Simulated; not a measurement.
**Surface calculation: diamond Si (110), 3 layers**

The slab is cut from the diamond crystal, the stable phase, as relaxed on PAW files (20.17 Å³/atom), with 16 Å of vacuum and a dipole correction:

```xyz
6
Lattice="3.8496 0.0000 0.0000 0.0000 5.4442 0.0000 0.0000 0.0000 19.8496" Properties=species:S:1:pos:R:3 pbc="T T T"
Si    2.8872    0.6805    8.0000
Si    0.9624    4.7637    8.0000
Si    0.9624    3.4026    9.9248
Si    2.8872    2.0416    9.9248
Si    2.8872    0.6805   11.8496
Si    0.9624    4.7637   11.8496
```

Level of theory: DFT with r²SCAN, scalar-relativistic, in the program; a Γ-centred 7×5×1 k mesh, Fermi–Dirac smearing of 0.02 eV, no spin polarisation. LAPW: all electrons, basis error target 1 meV/atom; PAW: frozen-core files, cutoff 500 eV.

The bulk energy comes from a cell in the slab's orientation on a 7×5×7 mesh. The surface energy is (E(slab) − N·E(bulk))/2A at zero smearing, the mean of both faces; thin slabs carry quantum-size effects.

The PAW files were made under PBE. Real surfaces of this kind reconstruct, which a 1×1 cell forbids.

Q: As cut, the LAPW slab lies 4.702 eV above 6 atoms of bulk. What surface energy is that?

A: Over two faces of 20.96 Å² it is 112.2 meV/Å², and times 16.02 J/m² per eV/Å² that gives γ = 1.797 J/m².

Q: What do relaxation and the other method give, and what work function comes out?

A: 

| method | γ as cut (J/m²) | γ relaxed (J/m²) | Φ as cut (eV) | Φ relaxed (eV) |
| --- | --- | --- | --- | --- |
| LAPW | 1.797 | 1.759 | 4.95 | 4.97 |
| PAW | 1.797 | 1.759 | 4.95 | 4.97 |

Q: How do the spacings between the planes relax?

A: From the bottom face up: d12 -4.3 % of 1.925 Å, d23 -4.3 % of 1.925 Å.

Q: A field of 0.3 V/Å is applied along the normal, atoms held. What follows?

A: LAPW finds an induced dipole of 0.2305 e·Å a cell (PAW 0.2307), that is 6.63 Å for 4πα over the area, against 3.68 Å between the outer atoms.

Q: A 2p core hole is made on one atom of each kind in every 1×1 cell (PAW hole dataset, neutral cell, valence without spin). What does it cost by layer?

A: layer 1 100.21 eV, layer 2 100.70 eV. Shifts between layers mean more than the absolute values, and a whole layer of holes screens otherwise than one hole.

Time and hardware: 9 timed runs behind this (inputs of 4 to 6 atoms) needed 2.8 s to 1.8 min of wall time each (median 48 s), on 2 threads of Arm Neoverse V2. Launch command: `dft run input.yaml --threads 2 --pin off --max-ram 4096MiB --backend cpu --events-out ev --progress --plain --runs-dir out`. The hosts were shared, so the times are rough. The program was a development build.
